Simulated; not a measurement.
## YbBi2IO4, settings compared

Launch command:

```bash
dft run input.yaml --threads 1 --pin off --max-ram 2560MiB --backend cpu --events-out ev --progress --plain --runs-dir out
```

Input:

```yaml
crystal:
  lattice:
    - [3.877723, 0.0, 0.0]
    - [0.0, 3.877723, 0.0]
    - [0.0, 0.0, 9.559864]
  atoms:
    - { symbol: Bi, position: [0.5, 0.5, 0.7428] }
    - { symbol: Bi, position: [0.5, 0.5, 0.2572] }
    - { symbol: I, position: [0.0, 0.0, 0.5] }
    - { symbol: O, position: [0.5, 0.0, 0.86] }
    - { symbol: O, position: [0.0, 0.5, 0.86] }
    - { symbol: O, position: [0.5, 0.0, 0.14] }
    - { symbol: O, position: [0.0, 0.5, 0.14] }
    - { symbol: Yb, position: [0.0, 0.0, 0.0] }
  symmetry: { tolerance: 0.0003 }
kpoints:
  mp_grid: { grid: [5, 5, 2], shift: [0, 0, 0] }
magnetization:
  spin_polarized: false
scf:
  occupations: { method: fermi_dirac }
hamiltonian:
  pseudopotentials: { kind: paw }
  xc: r2scan
basis:
  ecutwfc: 500
output:
  forces: true
  stress: true
  eigenvalues: true
```

Origin of the cell: a known structure type with other elements, at an estimated volume, so it need not be a known compound.

The smearing width isn't typed, so it takes its default of 0.1 eV.

Output of this run (shortened):

```
Pseudopotentials: kind: paw
Pseudopotential: Bi, paw, valence charge 15, recommended cutoff 500 eV (meta_gga), Bi.paw
Pseudopotential: I, paw, valence charge 17, recommended cutoff 500 eV (meta_gga), I.paw
Pseudopotential: O, paw, valence charge 6, recommended cutoff 500 eV (meta_gga), O.paw
Pseudopotential: Yb, paw, valence charge 24, recommended cutoff 500 eV (meta_gga), Yb.paw
Functional definition: r2SCAN
  exchange = r2scan_x(k0 = k0, k1 = k1, a1 = a1)
  correlation = r2scan_c
Crystal: 8 atoms, lattice volume = 143.749 Å³
Basis set: ecut = 500 eV, 3591 PW (Γ), exchange–correlation on 120×120×288 points (64 copies of the dense FFT grid, shifted against one another)
Bands: 57, of which v1, the nominal top of the filled ones, is band 48 counted from 1 (47 counted from 0)
[… 15 lines left out …]
Initial density: superposition of atomic densities (neutral atoms: chi_scale 0, normalization atom), corrected by the library's trained network
Functional: x = r2scan, c = r2scan; τ floored in thin density (d = 2e-4 eV/Å³)
SCF iter   1: F=—  HF=-48434.850529 eV  Δρ=1.81e-2  dr2=6.14e-1  dr2_τ=2.79e-1
SCF iter   2: F=—  HF=-48435.215864 eV  Δρ=2.13e-2  dr2=5.83e-1  dr2_τ=3.72e-3  defer=26
SCF iter   3: F=—  HF=-48435.055028 eV  Δρ=9.75e-3  dr2=2.56e-1  dr2_τ=1.78e-3  defer=22
SCF iter   4: F=—  HF=-48435.033829 eV  Δρ=9.28e-3  dr2=1.35e-1  dr2_τ=4.53e-4  defer=23
SCF iter   5: F=—  HF=-48435.048240 eV  Δρ=1.04e-2  dr2=1.45e-1  dr2_τ=1.06e-3  defer=19
[… 4 lines left out …]
SCF iter  10: F=—  HF=-48435.020114 eV  Δρ=2.30e-4  dr2=8.61e-5  dr2_τ=3.03e-7  defer=3
SCF iter  11: F=—  HF=-48435.020141 eV  Δρ=1.60e-5  dr2=3.00e-7  dr2_τ=3.15e-8  defer=3
SCF iter  12: F=—  HF=-48435.020141 eV  Δρ=3.15e-5  dr2=1.53e-6  dr2_τ=2.04e-9
SCF iter  13: F=—  HF=-48435.020141 eV  Δρ=1.24e-5  dr2=2.34e-7  dr2_τ=6.19e-10
SCF iter  14: F=-48435.020141 eV  HF=-48435.020141 eV  Δρ=5.05e-6  dr2=3.56e-8  dr2_τ=3.57e-10
SCF 1 converged in 14 iterations: F = -48435.020141 eV  dr2 = 3.56e-8
SCF converged after 14 iterations
Free energy (F): -48435.020141 eV
Harris-Foulkes:  -48435.020141 eV  (|F-HF|=4.86e-8)
Internal energy: -48434.791412 eV  (E = F + TS)
E sigma→0 (E₀):  -48434.905776 eV
Entropy (-TS):   -0.228729 eV (-28.591 meV/atom)
Fermi energy:    10.251307 eV
--- Per-component energies (eV) ---
  E_band       = -489.902620
  E_kinetic    = 1864.888751
  E_local      = -13790.818231  (includes V_loc(G=0)·N_el)
  E_nonlocal   = 1739.240242
  E_hartree    = 5878.466890
  E_xc         = -866.943278
  E_vxc        = -1116.999035  (∫ρ·V_xc dr)
  E_paw        = -34199.031176  (= ΣΔE_a)
  E_vpaw       = -1013.880113  (= ΣTr[D̂ρ^β])
  E_aug_tail   = 0.004033  (compensation charges beyond the density's cutoff)
  E_vtau       = 70.708267  (kinetic-family band-sum trace: ∫τ·v_τ [+ j·A + Jᵃ·Aᵃ] dr)
  E_ewald      = -9063.144233
  E_core_change = 2.545590  (= ΣΔE_core)
  E_smearing   = -0.228729  (= −TS)
  Σ components = -48435.020141   (vs F -48435.020141, Δ=0.00e0)
--- Forces (eV/Å), atoms counted from 1 ---
  atom   1  Bi     0.000000     0.000000     0.488486
[… 2 lines left out …]
  atom   4  O      0.000000     0.000000    -0.345152
  atom   5  O      0.000000     0.000000    -0.345152
  atom   6  O      0.000000     0.000000     0.345152
  atom   7  O      0.000000     0.000000     0.345152
  atom   8  Yb    -0.000000    -0.000000     0.000000
  max |Σ_I F_I| component: 1.11e-16 eV/Å
--- Stress (GPa, compression-positive) ---
        0.808792       0.000000       0.000000
        0.000000       0.808792       0.000000
        0.000000       0.000000       0.977927
  P = ⅓ Tr σ = 0.8652 GPa (8.652 kbar)
```

The same input was run again with these changes:

1. `crystal.symmetry` { tolerance: 0.0003 } → { detect: false }
2. `hamiltonian.hubbard` default → { sites: [{ species: Yb, l: f, u_eff: 3.0 }], double_counting: amf }; `scf.algorithm` default → density_mixing
3. `hamiltonian.dispersion` default → d4; `scf.occupations.method` fermi_dirac → tetrahedron_uncorrected
4. `accuracy` default → many; `scf.max_iter` default → 50

```
 run            end  SCF iterations  P (GPa)  max force component (eV/Å)  gap on mesh (eV)  moment (μB)  ΔE(σ→0) (meV/atom)
base      converged              14     0.87                       0.488                 –            –                   0
   1      converged              15     0.87                       0.489                 –            –                0.00
   2      converged              21     0.57                       0.401                 –            –                   –
   3      converged              22    -0.12                       0.477                 –            –                   –
   4  input refused               0        –                           –                 –            –                   –
```

Energies are compared only where functional, datasets, charge and starting cell are the same.

Caveats of the base run: f shells without a U or exact exchange are poorly placed; no spin polarisation, so a magnetic state may lie lower; no spin-orbit coupling, though heavy elements are present; the k mesh is coarse if the cell is a metal.

The base run ran for 20 s on 1 thread of Arm Neoverse V2, with other jobs on the host, peak memory 0.75 GiB, from the program's own first density.
